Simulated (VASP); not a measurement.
# ZnF2 (Pnnm) in VASP: further runs

Runs on ZnF2. Level: PBEsol. Tasks: single point, relaxation of cell and atoms.

All numbers are computed with VASP 6.6.1; they aren't measurements. Logs are shortened: lines on timing, memory, paths and dates and some standing lists are left out, and cuts for length are marked.

## (1) The crystal as given

It takes space group Pnnm (No. 58, orthorhombic). Conventional cell: a = 4.698 Å, b = 4.724 Å, c = 3.129 Å, α = 90.00°, β = 90.00°, γ = 90.00°. Zn (site symmetry 2/m) has 6 F at 2.02 to 2.04 Å as nearest neighbours. F (site symmetry m) is surrounded by 3 Zn at 2.02 to 2.04 Å.

The cell was built by a generator and needn't be a form met in nature.

## (2) Single point, PBEsol

INCAR reads:

```
SYSTEM = ZnF2
ALGO     = Fast           ! electronic algorithm
EDIFF    = 1E-7           ! SCF threshold, eV
ENCUT    = 520            ! plane-wave cutoff, eV
GGA      = PS             ! functional
ISIF     = 2              ! what is computed and relaxed
ISMEAR   = 0              ! smearing method
LASPH    = .True.         ! aspherical terms in the spheres
LCHARG   = .False.        ! write CHGCAR
LREAL    = .False.        ! projectors in reciprocal space
LWAVE    = .False.        ! write WAVECAR
NBANDS   = 35             ! bands
NELM     = 100            ! most SCF steps
PREC     = Accurate       ! precision mode
SIGMA    = 0.1            ! smearing width, eV
```

KPOINTS reads:

```
k-points
0
Gamma
  4 4 6
  0 0 0
```

POSCAR reads:

```
ZnF2
1.0
    4.6976944102      0.0000000000      0.0000000000
    0.0000000000      4.7241587090      0.0000000000
    0.0000000000      0.0000000000      3.1290943711
Zn F
2 4
Direct
    0.0000000000      0.0000000000      0.0000000000
    0.5000000000      0.5000000000      0.5000000000
    0.3014627602      0.3057973253      0.0000000000
    0.1985372398      0.8057973253      0.5000000000
    0.6985372398      0.6942026747      0.0000000000
    0.8014627602      0.1942026747      0.5000000000
```

Potentials or basis: VASP PAW PBE potentials, release 64 (Zn, F).

Command:

```sh
$ cat potpaw_PBE.64/Zn/POTCAR potpaw_PBE.64/F/POTCAR > POTCAR
$ mpirun -np 1 vasp_std > vasp.out
```

OUTCAR:

```text
SYSTEM = ZnF2
   EDIFF = 1E-7
   ENCUT = 520
   GGA = PS
   ISIF = 2
   ISMEAR = 0
   LASPH = .True.
   LREAL = .False.
   NELM = 100
   PREC = Accurate

 ion  position               nearest neighbor table
   1  0.000  0.000  0.000-   3 2.02   5 2.02   4 2.04   6 2.04   4 2.04   6 2.04
   2  0.500  0.500  0.500-   4 2.02   6 2.02   5 2.04   3 2.04   3 2.04   5 2.04
   3  0.301  0.306  0.000-   1 2.02   2 2.04   2 2.04
   4  0.199  0.806  0.500-   2 2.02   1 2.04   1 2.04
   5  0.699  0.694  0.000-   1 2.02   2 2.04   2 2.04
   6  0.801  0.194  0.500-   2 2.02   1 2.04   1 2.04

  LATTYP: Found a simple orthorhombic cell.
 ALAT       =     3.1290943711
 B/A-ratio  =     1.5012952161
 C/A-ratio  =     1.5097527108

  Lattice vectors:

 A1 = (   0.0000000000,   0.0000000000,   3.1290943711)
 A2 = (   4.6976944102,   0.0000000000,   0.0000000000)
 A3 = (   0.0000000000,   4.7241587090,   0.0000000000)

Analysis of symmetry for initial positions (statically):
=====================================================================
 Subroutine PRICEL returns:
 Original cell was already a primitive cell.

 Routine SETGRP: Setting up the symmetry group for a
 simple orthorhombic supercell.

 Subroutine GETGRP returns: Found  8 space group operations
 (whereof  4 operations were pure point group operations)
 out of a pool of  8 trial point group operations.

The static configuration has the point symmetry C_2h.
 The point group associated with its full space group is D_2h.

Analysis of symmetry for dynamics (positions and initial velocities):
=====================================================================
 Subroutine PRICEL returns:
 Original cell was already a primitive cell.

 Routine SETGRP: Setting up the symmetry group for a
 simple orthorhombic supercell.

 Subroutine GETGRP returns: Found  8 space group operations
 (whereof  4 operations were pure point group operations)
 out of a pool of  8 trial point group operations.

The dynamic configuration has the point symmetry C_2h.
 The point group associated with its full space group is D_2h.

 Subroutine INISYM returns: Found  8 space group operations
 (whereof  4 operations are pure point group operations),
 and found     1 'primitive' translations

----------------------------------------------------------------------------------------

                                     Primitive cell

  volume of cell :      69.4429

  direct lattice vectors                    reciprocal lattice vectors
     4.697694410  0.000000000  0.000000000     0.212870381  0.000000000  0.000000000
     0.000000000  4.724158709  0.000000000     0.000000000  0.211677901  0.000000000
     0.000000000  0.000000000  3.129094371     0.000000000  0.000000000  0.319581285

  length of vectors
     4.697694410  4.724158709  3.129094371     0.212870381  0.211677901  0.319581285

  position of ions in fractional coordinates (direct lattice)
     0.000000000  0.000000000  0.000000000
     0.500000000  0.500000000  0.500000000
     0.301462760  0.305797325  0.000000000
     0.198537240  0.805797325  0.500000000
     0.698537240  0.694202675  0.000000000
     0.801462760  0.194202675  0.500000000

  ion indices of the primitive-cell ions
   primitive index   ion index
                 1           1
                 2           2
                 3           3
                 4           4
                 5           5
                 6           6

----------------------------------------------------------------------------------------

 KPOINTS: k-points

Automatic generation of k-mesh.
 Grid dimensions read from file:
 generate k-points for:    4    4    6

 Generating k-lattice:

  Cartesian coordinates                     Fractional coordinates (reciprocal lattice)
     0.053217595  0.000000000  0.000000000     0.250000000  0.000000000  0.000000000
     0.000000000  0.052919475  0.000000000     0.000000000  0.250000000  0.000000000
     0.000000000  0.000000000  0.053263547     0.000000000  0.000000000  0.166666667

  Length of vectors
     0.053217595  0.052919475  0.053263547

  Shift w.r.t. Gamma in fractional coordinates (k-lattice)
     0.000000000  0.000000000  0.000000000

 Subroutine IBZKPT returns following result:
 ===========================================

 Found     36 irreducible k-points:

 Following reciprocal coordinates:
            Coordinates               Weight
  0.000000  0.000000  0.000000      1.000000
  0.250000  0.000000  0.000000      2.000000
  0.500000  0.000000  0.000000      1.000000
  0.000000  0.250000  0.000000      2.000000
  0.250000  0.250000  0.000000      4.000000
  0.500000  0.250000  0.000000      2.000000
[... 16 lines left out ...]
  0.250000  0.250000  0.333333      8.000000
  0.500000  0.250000  0.333333      4.000000
 [... further k-points ...]
   k-points           NKPTS =     36   k-points in BZ     NKDIM =     36   number of bands    NBANDS=     35
   number of dos      NEDOS =    301   number of ions     NIONS =      6
   total plane-waves  NPLWV =  31104
   dimension x,y,z NGX =    36 NGY =   36 NGZ =   24
   dimension x,y,z NGXF=    72 NGYF=   72 NGZF=   48
   ions per type =               2   4
   NGX,Y,Z   is equivalent  to a cutoff of  12.74, 12.67, 12.75 a.u.
   NGXF,Y,Z  is equivalent  to a cutoff of  25.48, 25.34, 25.50 a.u.
 SYSTEM =  ZnF2
   PREC   = accura    normal or accurate (medium, high low for compatibility)
   ISTART =      0    job   : 0-new  1-cont  2-samecut
   ICHARG =      2    charge: 1-file 2-atom 10-const
   ISPIN  =      1    spin polarized calculation?
   LNONCOLLINEAR =      F non collinear calculations
   LSORBIT =      F    spin-orbit coupling
   LASPH  =      T    aspherical Exc in radial PAW
   ENCUT  =  520.0 eV  38.22 Ry    6.18 a.u.   8.73  8.78  5.82*2*pi/ulx,y,z
   NELM   =    100;   NELMIN=  2; NELMDL= -5     # of ELM steps
   EDIFF  = 0.1E-06   stopping-criterion for ELM
   LREAL  =      F    real-space projection
   EDIFFG = 0.1E-05   stopping-criterion for IOM
   NSW    =      0    number of steps for IOM
   IBRION =     -1    ionic relax: 0-MD 1-quasi-New 2-CG
   NFREE  =      0    steps in history (QN), initial steepest desc. (CG)
   ISIF   =      2    stress and relaxation
   ISYM   =      2    0-nonsym 1-usesym 2-fastsym
   POTIM  = 0.5000    time-step for ionic-motion
   TEBEG  =    0.0;   TEEND  =   0.0 temperature during run
   PSTRESS=    0.0 pullay stress
   NELECT =      52.0000    total number of electrons
   NUPDOWN=      -1.0000    fix difference up-down
   EMIN   =  10.00;   EMAX   =-10.00  energy-range for DOS
   EFERMI =   0.00;   METHOD = LEGACY
   ISMEAR =     0;   SIGMA  =   0.10  broadening in eV -4-tet -1-fermi 0-gaus
   EFERMI_NEDOS =   21; number of points for ismear=-14 and -15
   IALGO  =     68    algorithm
   IMIX   =      4    mixing-type and parameters
     AMIX     =   0.40;   BMIX     =  1.00
     AMIX_MAG =   1.60;   BMIX_MAG =  1.00
  volume/ion in A,a.u.               =      11.57        78.10
  Fermi-wavevector in a.u.,A,eV,Ry     =   1.486620  2.809304 30.069407  2.210039
  Thomas-Fermi vector in A             =   2.599883
   LORBIT       =      0    0 simple, 1 ext, 2 COOP (PROOUT), +10 PAW based schemes
   GGA     = PS    functional components
   LHFCALC =     F    Hartree Fock is set to
   AEXX    =    0.0000 exact exchange contribution
   IVDW    =     0    specifies the selected vdW correction
   LEPSILON=     F    determine dielectric tensor
   LRPA    =     F    only Hartree local field effects (RPA)
 non-spin polarized calculation
 RMM-DIIS sequential band-by-band and
 Gauss-broadening in eV      SIGMA  =   0.10
  energy-cutoff  :      520.00
  volume of cell :       69.44
 maximum number of plane-waves:      1891
 NGX is ok and might be reduce to    36
   NGX = 17   NGY = 17   NGZ = 11

 number of electron      51.9999955 magnetization

 Free energy of the ion-electron system (eV)
  ---------------------------------------------------
  ext. energy  EPLUGINS =         0.00000000
  ---------------------------------------------------
  free energy    TOTEN  =       -24.71046550 eV

  energy without entropy =      -24.71046550  energy(sigma->0) =      -24.71046550

 E-fermi :  -0.8496     XC(G=0): -10.5453

 val. band max:       -1.2624849220   @ k =   0.0000   0.0000   0.0000
 cond. band min:       2.1008827964   @ k =   0.0000   0.0000   0.0000
 fundamental gap:      3.3633677183
 Fermi energy:        -0.8495571181

 k-point     1 :       0.0000    0.0000    0.0000
  band No.  band energies     occupation
      1     -23.0502      2.00000
      2     -22.2551      2.00000
      3     -22.2513      2.00000
      4     -22.2219      2.00000
      5      -7.5785      2.00000
      6      -6.6515      2.00000
[... 27 lines left out ...]
     34      13.5648      0.00000
     35      13.5773      0.00000

 k-point     2 :       0.2500    0.0000    0.0000
  band No.  band energies     occupation
      1     -22.9537      2.00000
      2     -22.4287      2.00000
      3     -22.2351      2.00000
      4     -22.1728      2.00000
      5      -7.2860      2.00000
      6      -6.5711      2.00000
[... 27 lines left out ...]
     34      14.4974      0.00000
     35      14.5890      0.00000

 k-point     3 :       0.5000    0.0000    0.0000
  band No.  band energies     occupation
      1     -22.7083      2.00000
      2     -22.7083      2.00000
      3     -22.1932      2.00000
      4     -22.1932      2.00000
      5      -6.6739      2.00000
      6      -6.6739      2.00000
[... 27 lines left out ...]
     34      14.2173      0.00000
     35      15.2555      0.00000
[... 723 lines left out ...]
 k-point    23 :       0.2500    0.2500    0.3333
  band No.  band energies     occupation
      1     -22.6133      2.00000
      2     -22.3883      2.00000
      3     -22.2368      2.00000
      4     -22.2251      2.00000
      5      -6.7653      2.00000
      6      -6.1823      2.00000
[... 27 lines left out ...]
     34      12.9780      0.00000
     35      14.0950      0.00000

 k-point    24 :       0.5000    0.2500    0.3333
  band No.  band energies     occupation
      1     -22.4932      2.00000
      2     -22.4932      2.00000
      3     -22.2387      2.00000
      4     -22.2387      2.00000
      5      -6.6320      2.00000
      6      -6.6320      2.00000
[... 27 lines left out ...]
     34      12.8974      0.00000
     35      14.3723      0.00000

 [... further k-points ...]

------------------------ aborting loop because EDIFF is reached ----------------------------------------

  FORCE on cell =-STRESS in cart. coord.  units (eV):
  Direction    XX          YY          ZZ          XY          YZ          ZX
  --------------------------------------------------------------------------------------
  -------------------------------------------------------------------------------------
  Total        0.3612114      0.3127470      0.4421619     -0.0000000      0.0000000      0.0000000
  in kB        8.3338192      7.2156559     10.2014988     -0.0000000      0.0000000      0.0000000
  external PRESSURE =       8.5836580 kB  Pullay stress =       0.0000000 kB

 VOLUME and BASIS-vectors are now :
 -----------------------------------------------------------------------------
  energy-cutoff  :      520.00
  volume of cell :       69.44
      direct lattice vectors                 reciprocal lattice vectors
     4.697694410  0.000000000  0.000000000     0.212870381  0.000000000  0.000000000
     0.000000000  4.724158709  0.000000000     0.000000000  0.211677901  0.000000000
     0.000000000  0.000000000  3.129094371     0.000000000  0.000000000  0.319581285

 POSITION                                       TOTAL-FORCE (eV/Angst)
 -----------------------------------------------------------------------------------
      0.00000      0.00000      0.00000         0.000000      0.000000      0.000000
      2.34885      2.36208      1.56455         0.000000      0.000000      0.000000
      1.41618      1.44464      0.00000        -0.004446     -0.005383      0.000000
      0.93267      3.80671      1.56455         0.004446     -0.005383     -0.000000
      3.28151      3.27952      0.00000         0.004446      0.005383      0.000000
      3.76503      0.91744      1.56455        -0.004446      0.005383      0.000000
 -----------------------------------------------------------------------------------
    total drift:                               -0.000000      0.000000      0.000000

  FREE ENERGIE OF THE ION-ELECTRON SYSTEM (eV)
  ---------------------------------------------------
  free  energy   TOTEN  =       -24.7104654963 eV

  energy  without entropy=      -24.7104654963  energy(sigma->0) =      -24.71046550
```

Wall time 45 s (1 thread of Intel Xeon Platinum 8375C at 2.90GHz (Ice Lake), shared host); peak memory 0.21 GiB.

What came out:

```yaml
Free_energy: -24.7105 eV
Pressure: 0.9 GPa
Largest_force: 0.007 eV/Å
Band_gap_on_the_k_mesh: 3.36 eV, direct
```

Forces in eV/Å, atoms in the order of the input:
```
Zn   0.000  0.000  0.000
Zn   0.000  0.000  0.000
F   -0.004 -0.005  0.000
F    0.004 -0.005  0.000
F    0.004  0.005  0.000
F   -0.004  0.005  0.000
```

Stress tensor (GPa, compression positive):
```
0.83 0.00 0.00
0.00 0.72 0.00
0.00 0.00 1.02
```

Caveat: the PAW data sets were made with another functional, which shifts forces and pressure a little.

## (3) Relaxation of cell and atoms, PBEsol

This run uses another cell than the first one, of 10.44 Å³/atom, 0.902 times its volume.

INCAR reads:

```
ALGO     = Normal         # electronic algorithm
EDIFF    = 1E-6           # SCF threshold, eV
EDIFFG   = -0.05          # ionic threshold
ENCUT    = 600            # plane-wave cutoff, eV
GGA      = PS             # functional
IBRION   = 2              # ionic algorithm
ISIF     = 3              # what is computed and relaxed
ISMEAR   = 0              # smearing method
LASPH    = True           # aspherical terms in the spheres
LCHARG   = False          # write CHGCAR
LREAL    = False          # projectors in reciprocal space
LWAVE    = False          # write WAVECAR
NELM     = 100            # most SCF steps
NSW      = 100            # ionic steps
PREC     = Accurate       # precision mode
SIGMA    = 0.1            # smearing width, eV
```

KPOINTS reads:

```
k-points
0
Gamma
  4 4 6
```

POSCAR reads:

```
ZnF2
1.0
    4.5051918700      0.0000000000      0.0000000000
    0.0000000000      4.5949877100      0.0000000000
    0.0000000000      0.0000000000      3.0259782800
Zn F
2 4
Direct
    0.0000000000      0.0000000000      0.0000000000
    0.5000000000      0.5000000000      0.5000000000
    0.2878925700      0.3191676300      0.0000000000
    0.2121074300      0.8191676300      0.5000000000
    0.7121074300      0.6808323700      0.0000000000
    0.7878925700      0.1808323700      0.5000000000
```

Potentials or basis: VASP PAW PBE potentials, release 64 (Zn, F).

Command:

```sh
$ cat potpaw_PBE.64/Zn/POTCAR potpaw_PBE.64/F/POTCAR > POTCAR
$ mpirun -np 1 vasp_std > vasp.out
```

It took 2.5 min on 1 thread of Intel Xeon Platinum 8375C at 2.90GHz (Ice Lake), shared host; peak memory 0.22 GiB.

Results (log left out):

| Quantity | Value |
| --- | --- |
| Free energy | -24.6959 eV |
| Relaxed volume | 11.64 Å³/atom |
| Relaxed cell | a = 4.667 Å, b = 4.761 Å, c = 3.142 Å, α = 90.00°, β = 90.00°, γ = 90.00° |
| Space group after relaxing (to 0.05 Å) | Pnnm (No. 58) |
| Energy gained by relaxing | 53.4 meV/atom |
| Ionic steps | 6 |
| Pressure after relaxing | -0.2 GPa |
| Largest force after relaxing | 0.026 eV/Å |
| Band gap on the k mesh | 3.35 eV, direct |

Forces in eV/Å, atoms in the order of the input:
```
Zn   0.000  0.000  0.000
Zn   0.000  0.000  0.000
F    0.024 -0.010  0.000
F   -0.024 -0.010  0.000
F   -0.024  0.010  0.000
F    0.024  0.010  0.000
```

Stress tensor (GPa, compression positive):
```
-0.09  0.00  0.00
 0.00 -0.20  0.00
 0.00  0.00 -0.36
```

Step by step:
| step | energy change (eV) | largest force (eV/Å) | pressure (GPa) | volume (Å³) |
| --- | --- | --- | --- | --- |
| 1 | 0.0000 | 0.2215 | 16.08 | 62.64 |
| 2 | -0.2706 | 0.1474 | -4.57 | 72.63 |
| 3 | -0.3183 | 0.0722 | 0.21 | 69.50 |
| 4 | -0.3183 | 0.0758 | -0.08 | 69.65 |
| 5 | -0.3194 | 0.0516 | -0.16 | 69.72 |
| 6 | -0.3203 | 0.0261 | -0.22 | 69.82 |

Final structure:
```xyz
6
Lattice="4.6672 0.0000 0.0000 0.0000 4.7613 0.0000 0.0000 0.0000 3.1418" Properties=species:S:1:pos:R:3 pbc="T T T"
Zn    0.0000    0.0000    0.0000
Zn    2.3336    2.3806    1.5709
F     1.3436    1.5198    0.0000
F     0.9900    3.9005    1.5709
F     3.3236    3.2415    3.1418
F     3.6773    0.8608    1.5709
```

Levels at points of the mesh, in eV from the valence-band top:
```csv
k point,band 24,band 25,band 26,band 27,band 28,band 29
"(0.00, 0.00, 0.00)",-0.32,-0.31,0.00,3.35,9.16,9.41
"(0.50, 0.00, 0.00)",-0.60,-0.41,-0.41,5.96,5.96,10.12
"(0.00, 0.50, 0.00)",-0.65,-0.39,-0.39,5.96,5.96,10.70
"(0.50, 0.50, 0.00)",-1.15,-0.34,-0.34,6.89,6.89,9.02
"(0.00, 0.00, 0.50)",-1.27,-1.16,-1.16,8.11,8.11,11.73
"(0.50, 0.00, 0.50)",-1.34,-0.06,-0.06,8.60,8.60,10.25
"(0.00, 0.50, 0.50)",-1.20,-0.04,-0.04,8.64,8.64,10.07
"(0.50, 0.50, 0.50)",-1.20,-0.78,-0.78,7.95,7.95,11.33
```

Caveat: the PAW data sets were made with another functional, which shifts forces and pressure a little; the relaxation stopped at a loose force limit of 0.05 eV/Å, so its end isn't a converged minimum.
